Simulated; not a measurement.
Theory: DFT PBE, scalar-relativistic, plane waves, PAW. All cells share a 420 eV cutoff and Γ-centred k meshes spaced about 0.3 Å⁻¹ or finer (0.25 for metals, 2π included). No spin polarisation.

Temperature and zero-point effects are left out.

Compare these two cells of In6GeO, each relaxed at this level.

A.

```yaml
crystal:
  lattice:
    - [3.62846, -5.08593, 0.00000]
    - [3.62846, 5.08593, 0.00000]
    - [-0.95282, 0.00000, 5.27064]
  atoms:
    - { symbol: In, position: [0.04989, 0.39640, 0.65043] }
    - { symbol: In, position: [0.60360, 0.95011, 0.34957] }
    - { symbol: In, position: [0.26176, 0.98350, 0.76539] }
    - { symbol: In, position: [0.01650, 0.73824, 0.23461] }
    - { symbol: In, position: [0.34562, 0.35894, 0.23359] }
    - { symbol: In, position: [0.64106, 0.65438, 0.76641] }
    - { symbol: Ge, position: [0.73626, 0.26374, 0.00000] }
    - { symbol: O, position: [0.34532, 0.65468, 0.00000] }
```

B.

```yaml
crystal:
  lattice:
    - [8.44694, 0.00000, 0.00000]
    - [-4.22347, 7.31527, 0.00000]
    - [0.00000, 0.00000, 3.34385]
  atoms:
    - { symbol: In, position: [0.99269, 0.49635, 0.50000] }
    - { symbol: In, position: [0.50365, 0.49635, 0.50000] }
    - { symbol: In, position: [0.50365, 0.00731, 0.50000] }
    - { symbol: In, position: [0.73961, 0.86981, 0.00000] }
    - { symbol: In, position: [0.13019, 0.86981, 0.00000] }
    - { symbol: In, position: [0.13019, 0.26039, 0.00000] }
    - { symbol: Ge, position: [0.66667, 0.33333, 0.00000] }
    - { symbol: O, position: [0.00000, 0.00000, 0.50000] }
```

Problem. Which would you expect to be lower, and how large is the difference?

Solution. A is lower, by 70 meV/atom. A has space group C2 (No. 5), 24.3 Å³/atom and no gap on its mesh; B has space group P-6m2 (No. 187), 25.8 Å³/atom and no gap. Counting Ge or In atoms around O (for each partner element, those within 1.25 times its shortest distance or 1.15 times the sum of covalent radii, where it is the nearest in units of that sum or under 1.3; the shortest distance is added where it is long for a bond), A has O 6 and B has O 6 from 2.5 Å. The denser one is the lower, and pressure would at first widen the difference. In A, around In on its first site lie 1 O at 2.50 Å, 1 Ge at 2.84 Å and 1 In at 3.08 Å; Ge has 6 In at 2.84–3.05 Å; O is surrounded by 2 In at 2.34 Å, 2 In at 2.50 Å and 2 In at 2.68 Å; 2 more sites not described. In B, In on its first site is surrounded by 2 Ge at 2.91 Å and 6 In at 3.23–3.34 Å; Ge is surrounded by 6 In at 2.91 Å and 2 Ge at 3.34 Å; O has 6 In at 2.53 Å; 1 more site not described. Both come from trial cells of a structure search, whose lowest cell (Cm, 24.8 Å³/atom) lies 60 meV/atom below the lower of the two.

Cells relaxed within their symmetry can be saddle points. Some types were kept out of the candidates beforehand, so the set may lack a known form.

Timing: 3 of the runs behind this (PBE cell relaxation; inputs of 8 atoms) took 1.9 to 4.9 min of wall time each, on 1 to 4 threads of Arm Neoverse V2. Launch command of the longest: `dft run input.yaml --threads 1 --pin off --max-ram 2560MiB --backend cpu --events-out ev --progress --plain --runs-dir out`. The hosts were shared, and the program was a development build.
